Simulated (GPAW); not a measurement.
# Work function of puckered SnTe monolayer at several levels

Aim: the work function of both faces of puckered SnTe monolayer, and its spread over functionals and bases. Where a layer proves gapped, the work function hangs on where the smearing puts the Fermi level, and the band edges take its place.

Calculated with GPAW 26.7.0; GPAW, PAW setups; layer in a repeated cell with vacuum, relaxation of atoms and in-plane cell, in the first sound run; inputs show where later runs differ.

Most raw output is cut from this account.

## 1. Set-up

The cell holds 4 atoms: 2 Sn and 2 Te. Its edges and angles: a = 4.570 Å, b = 4.550 Å, c = 16.981 Å, α = 90.0°, β = 90.0°, γ = 90.0°. Vacuum lies along c.

## 2. Relaxation

The atoms are relaxed first, since the surface dipole, and with it the work function, follows the positions of the outer layers.

run.py

```python
import json
import numpy as np
from ase import Atoms
from ase.filters import FrechetCellFilter
from ase.optimize import BFGS
from gpaw import GPAW, PW

slab = Atoms(
    ['Sn', 'Te', 'Te', 'Sn'],
    positions=[
        [0.27420, 0.00000, 7.00000],
        [2.01080, 2.27500, 7.10000],
        [4.29580, 0.00000, 9.88080],
        [2.55920, 2.27500, 9.98080]],
    cell=[[4.57, 0.0, 0.0], [0.0, 4.55, 0.0], [0.0, 0.0, 16.9808]],
    pbc=[True, True, True])

slab.calc = GPAW(mode=PW(600), xc='PBE', kpts={'size': (6, 6, 1), 'gamma': True},
                 occupations={'name': 'fermi-dirac', 'width': 0.05}, nbands='200%',
                 convergence={'density': 1e-05}, maxiter=200,
                 symmetry={'tolerance': 1e-3}, txt='slab.txt')
result = {}
# The in-plane cell is free; stress needs a cell that repeats along all three vectors
path = []
opt = BFGS(FrechetCellFilter(slab, mask=[1, 1, 0, 0, 0, 1]), maxstep=0.2)
opt.attach(lambda: path.append((slab.get_potential_energy(), slab.positions.tolist(), slab.get_forces().tolist())))
result['relaxed'] = bool(opt.run(fmax=0.02, steps=45))
result['path'] = path
result['cell'] = slab.cell.tolist()
print('in-plane lattice', slab.cell.cellpar().round(4)[[0, 1, 5]])
energy = slab.get_potential_energy()
fermi = slab.calc.get_fermi_level()
v = slab.calc.get_electrostatic_potential().mean((0, 1)) - fermi
n = slab.calc.get_pseudo_density().mean((0, 1))
L = slab.cell[2, 2]
z = np.arange(len(v)) * L / len(v)
low, high = slab.positions[:, 2].min(), slab.positions[:, 2].max()
below, above = np.interp([low - 4.8, high + 4.8], z, v)
slopes = [np.interp(x, z, np.gradient(v, z)) for x in (low - 4.8, high + 4.8)]
eps = np.array([[slab.calc.get_eigenvalues(k, s) for k in range(len(slab.calc.get_ibz_k_points()))]
                for s in range(slab.calc.get_number_of_spins())]) - fermi
top, bottom = eps[eps < 0].max(), eps[eps > 0].min()
dipole = slab.get_dipole_moment()[2]
print(f'energy {energy:.4f} eV, Fermi level {fermi:.4f} eV, dipole {dipole:.5f} e A')
print(f'potential 4.8 A off the faces, from the Fermi level: lower {below:.4f} eV, upper {above:.4f} eV')
print(f'slope of the potential there: lower {slopes[0]:.5f}, upper {slopes[1]:.5f} eV/A')
print(f'nearest levels on the mesh: {top:.4f} and {bottom:.4f} eV')
print('magnetic moment', round(slab.get_magnetic_moment(), 3))
result.update(energy=energy, fermi=fermi, dipole=dipole, below=below, above=above, slopes=slopes, edges=[top, bottom],
              z=z.tolist(), v=v.tolist(), n=n.tolist(), positions=slab.positions.tolist(),
              forces=slab.get_forces(apply_constraint=False).tolist(), moments=slab.get_magnetic_moments().tolist())
json.dump(result, open('result.json', 'w'))
```

The run is started by

```sh
$ OMP_NUM_THREADS=1 OPENBLAS_NUM_THREADS=1 python run.py
```

It took 51 min on 1 thread of Arm Neoverse V1, shared host; peak memory 1 GiB.

This step gave:

| Property | Result |
| --- | --- |
| dipole along the normal | -4.71e-4 e·Å |
| levels nearest the Fermi level on the mesh | -0.5970, 0.6572 eV from the Fermi level |

Electrostatic potential energy of an electron (without an applied field's), less the Fermi level, planar mean against z:

z (Å), electrostatic potential energy of an electron (without an applied field's), less the Fermi level, planar mean (eV) and a bar from the least value:
```
      0.0        3.8 ##############################
      0.5        3.8 ##############################
      1.0        3.8 ##############################
      1.5        3.8 ##############################
      2.0        3.8 ##############################
      2.5        3.8 ##############################
      3.0        3.8 ##############################
      3.5        3.8 ##############################
      4.0        3.8 ##############################
      4.5        3.7 ##############################
      5.0        3.5 ##############################
      5.5        2.8 #############################
      6.0        0.0 #########################
      6.5       -9.1 #############
      7.0      -19.4 
      7.5      -10.4 ############
      8.0       -0.9 ########################
      8.5        1.5 ###########################
      9.0       -1.1 ########################
      9.5      -10.9 ###########
     10.0      -19.4 
     10.5       -8.6 ##############
     11.0        0.2 #########################
     11.5        2.9 #############################
     12.0        3.6 ##############################
     12.5        3.7 ##############################
     13.0        3.8 ##############################
     13.5        3.8 ##############################
     14.0        3.8 ##############################
     14.5        3.8 ##############################
     15.0        3.8 ##############################
     15.5        3.8 ##############################
     16.0        3.8 ##############################
     16.5        3.8 ##############################
```

Table of pseudo valence density, planar mean by z:

z (Å), pseudo valence density, planar mean (e/Å³) and a bar from the least value:
```
     0.00      0.000 
     0.53      0.000 
     0.88      0.000 
     1.42      0.000 
     1.77      0.000 
     2.30      0.000 
     2.65      0.000 
     3.18      0.000 
     3.71      0.000 
     4.07      0.001 
     4.60      0.003 
     4.95      0.009 
     5.48      0.039 ##
     5.84      0.096 ####
     6.37      0.269 ##########
     6.90      0.555 #####################
     7.25      0.775 ##############################
     7.78      0.260 ##########
     8.14      0.132 #####
     8.67      0.108 ####
     9.02      0.179 #######
     9.55      0.606 #######################
     9.91      0.746 #############################
    10.44      0.321 ############
    10.97      0.144 ######
    11.32      0.062 ##
    11.85      0.015 #
    12.20      0.005 
    12.74      0.001 
    13.09      0.000 
    13.62      0.000 
    14.15      0.000 
    14.50      0.000 
    15.04      0.000 
    15.39      0.000 
    15.92      0.000 
    16.27      0.000 
    16.80      0.000
```

The relaxation lowered the energy of the cell by 0.333 eV (energies extrapolated to zero smearing; the optimiser's log prints free energies). The largest force left on a free atom is 0.020 eV/Å.

## 3. The slab's potential

The work function is the vacuum plateau of the electrostatic potential less the Fermi level; a dipole layer lets the two faces have plateaus of their own.

This step: GPAW, PAW setups; slab in vacuum (GPAW 26.7.0).

The cell differs from the one that the last finished run ended in (c 16.981 → 17.156 Å).

Changes to run.py since step 2:

```diff
@@ -3,4 +3,2 @@
 from ase import Atoms
-from ase.filters import FrechetCellFilter
-from ase.optimize import BFGS
 from gpaw import GPAW, PW
@@ -10,22 +8,15 @@
     positions=[
-        [0.27420, 0.00000, 7.00000],
-        [2.01080, 2.27500, 7.10000],
-        [4.29580, 0.00000, 9.88080],
-        [2.55920, 2.27500, 9.98080]],
-    cell=[[4.57, 0.0, 0.0], [0.0, 4.55, 0.0], [0.0, 0.0, 16.9808]],
-    pbc=[True, True, True])
+        [0.10185, 0.00000, 7.23149],
+        [2.21097, 2.26252, 7.00000],
+        [4.52375, 0.00000, 10.15580],
+        [2.41466, 2.26252, 9.92426]],
+    cell=[[4.62549, -0.0, 0.0], [0.0, 4.52505, 0.0], [0.0, 0.0, 17.1558]],
+    pbc=[True, True, False])
 
-slab.calc = GPAW(mode=PW(600), xc='PBE', kpts={'size': (6, 6, 1), 'gamma': True},
+slab.calc = GPAW(mode=PW(400), xc='PBE', kpts={'size': (6, 6, 1), 'gamma': True},
                  occupations={'name': 'fermi-dirac', 'width': 0.05}, nbands='200%',
                  convergence={'density': 1e-05}, maxiter=200,
+                 poissonsolver={'dipolelayer': 'xy'},
                  symmetry={'tolerance': 1e-3}, txt='slab.txt')
 result = {}
-# The in-plane cell is free; stress needs a cell that repeats along all three vectors
-path = []
-opt = BFGS(FrechetCellFilter(slab, mask=[1, 1, 0, 0, 0, 1]), maxstep=0.2)
-opt.attach(lambda: path.append((slab.get_potential_energy(), slab.positions.tolist(), slab.get_forces().tolist())))
-result['relaxed'] = bool(opt.run(fmax=0.02, steps=45))
-result['path'] = path
-result['cell'] = slab.cell.tolist()
-print('in-plane lattice', slab.cell.cellpar().round(4)[[0, 1, 5]])
 energy = slab.get_potential_energy()
```

Run time: 79 s. Hardware: 1 thread; peak memory 0.28 GiB.

Numbers from this step:

```yaml
dipole_along_the_normal: -4.68e-4 e·Å
levels_nearest_the_fermi_level_on_the_mesh: -0.5977, 0.6578 eV from the Fermi level
upper_work_function: 3.789 eV
lower_work_function: 3.789 eV
upper_ionisation_energy: 4.387 eV
```

Table of electrostatic potential energy of an electron (without an applied field's), less the Fermi level, planar mean by z:

```
z (Å)  electrostatic potential energy of an electron (without an applied field's), less the Fermi level, planar mean (eV)
    0                                                                                                                3.79
    1                                                                                                                3.79
    2                                                                                                                3.79
    3                                                                                                                3.79
    4                                                                                                                3.78
    5                                                                                                                3.60
    6                                                                                                               0.799
    7                                                                                                               -18.8
    8                                                                                                               -2.01
    9                                                                                                              -0.257
   10                                                                                                               -19.2
   11                                                                                                              -0.771
   12                                                                                                                3.50
   13                                                                                                                3.77
   14                                                                                                                3.79
   15                                                                                                                3.79
   16                                                                                                                3.79
   17                                                                                                                3.79
```

Table of pseudo valence density, planar mean by z:

z (Å), pseudo valence density, planar mean (e/Å³) and a bar from the least value:
```
     0.00      0.000 
     0.43      0.000 
     0.86      0.000 
     1.29      0.000 
     1.93      0.000 
     2.36      0.000 
     2.79      0.000 
     3.22      0.000 
     3.65      0.000 
     4.07      0.001 
     4.50      0.002 
     4.93      0.007 
     5.58      0.039 #
     6.00      0.116 ####
     6.43      0.262 ##########
     6.86      0.431 ################
     7.29      0.790 ##############################
     7.72      0.374 ##############
     8.15      0.149 ######
     8.79      0.112 ####
     9.22      0.226 #########
     9.65      0.619 ########################
    10.08      0.661 #########################
    10.51      0.325 ############
    10.94      0.184 #######
    11.37      0.069 ###
    12.01      0.012 
    12.44      0.004 
    12.87      0.001 
    13.30      0.000 
    13.72      0.000 
    14.15      0.000 
    14.58      0.000 
    15.01      0.000 
    15.65      0.000 
    16.08      0.000 
    16.51      0.000 
    16.94      0.000
```

The layer is gapped, so the Fermi level lies somewhere inside the gap, set by smearing and numerics, and these work functions are no property of the material; the band edges below the vacuum level are. The potential is flat to 2.6e-4 eV/Å where it is read, so the vacuum is wide enough.

## 4. Self-consistent run: xc = "LDA"

The same geometry under LDA, to see how far the functional moves the levels against the vacuum.

Changes to run.py since step 3:

```diff
@@ -15,3 +15,3 @@
 
-slab.calc = GPAW(mode=PW(400), xc='PBE', kpts={'size': (6, 6, 1), 'gamma': True},
+slab.calc = GPAW(mode=PW(400), xc='LDA', kpts={'size': (6, 6, 1), 'gamma': True},
                  occupations={'name': 'fermi-dirac', 'width': 0.05}, nbands='200%',
```

Elapsed: 77 s, on 1 thread; peak memory 0.28 GiB.

Numbers from this step:

- dipole along the normal: -4.78e-4 e·Å
- levels nearest the Fermi level on the mesh: -0.5881, 0.6469 eV from the Fermi level
- upper work function: 4.105 eV
- lower work function: 4.105 eV
- upper ionisation energy: 4.693 eV

Electrostatic potential energy of an electron (without an applied field's), less the Fermi level, planar mean against z:

```
z (Å)  electrostatic potential energy of an electron (without an applied field's), less the Fermi level, planar mean (eV)
  0.0                                                                                                                4.11
  0.5                                                                                                                4.11
  1.0                                                                                                                4.11
  1.5                                                                                                                4.11
  2.0                                                                                                                4.11
  2.5                                                                                                                4.11
  3.0                                                                                                                4.10
  3.5                                                                                                                4.10
  4.0                                                                                                                4.09
  4.5                                                                                                                4.06
  5.0                                                                                                                3.92
  5.5                                                                                                                3.35
  6.0                                                                                                                1.13
  6.5                                                                                                               -6.54
  7.0                                                                                                               -18.4
  7.5                                                                                                               -12.4
  8.0                                                                                                               -1.62
  8.5                                                                                                                1.79
  9.0                                                                                                               0.127
  9.5                                                                                                               -8.28
 10.0                                                                                                               -18.9
 10.5                                                                                                               -10.6
 11.0                                                                                                              -0.430
 11.5                                                                                                                2.94
 12.0                                                                                                                3.82
 12.5                                                                                                                4.04
 13.0                                                                                                                4.09
 13.5                                                                                                                4.10
 14.0                                                                                                                4.10
 14.5                                                                                                                4.11
 15.0                                                                                                                4.11
 15.5                                                                                                                4.11
 16.0                                                                                                                4.11
 16.5                                                                                                                4.11
 17.0                                                                                                                4.11
```

Pseudo valence density, planar mean against z:

```
z (Å)  pseudo valence density, planar mean (e/Å³)
 0.00                                           0
 0.43                                           0
 0.86                                           0
 1.29                                      8.9e-7
 1.93                                      1.0e-6
 2.36                                      4.3e-6
 2.79                                      1.5e-5
 3.22                                      5.0e-5
 3.65                                      1.7e-4
 4.07                                      5.8e-4
 4.50                                     0.00198
 4.93                                     0.00669
 5.58                                      0.0391
 6.00                                       0.115
 6.43                                       0.263
 6.86                                       0.430
 7.29                                       0.789
 7.72                                       0.375
 8.15                                       0.149
 8.79                                       0.111
 9.22                                       0.227
 9.65                                       0.620
10.08                                       0.659
10.51                                       0.327
10.94                                       0.184
11.37                                      0.0680
12.01                                      0.0122
12.44                                     0.00365
12.87                                     0.00108
13.30                                      3.2e-4
13.72                                      9.4e-5
14.15                                      2.9e-5
14.58                                      9.1e-6
15.01                                      3.2e-6
15.65                                           0
16.08                                           0
16.51                                           0
16.94                                           0
```

Force by atom:

```
atom  x (eV/Å)  y (eV/Å)  z (eV/Å)   size
 Sn1     0.056     0.000     0.272  0.277
 Te2    -0.056     0.000     0.350  0.354
 Te3    -0.056     0.000    -0.350  0.355
 Sn4     0.056     0.000    -0.272  0.277
```

The highest filled level lies 0.588 eV under the Fermi level, so the ionisation energy from the upper face is 4.105 + 0.588 = 4.693 eV, against 4.387 eV in the base run.

(Continued in part 2 of 2.)

[Logs are printed without paths, hosts, clocks, repeated set-up lines and the standing remarks that a program may print on its own settings, such as how far it seeks lower states.]

[Hosts, paths, dates, database ids (printed as entryN), source tags and the programs' standing remarks are cut or masked in the printed files.]
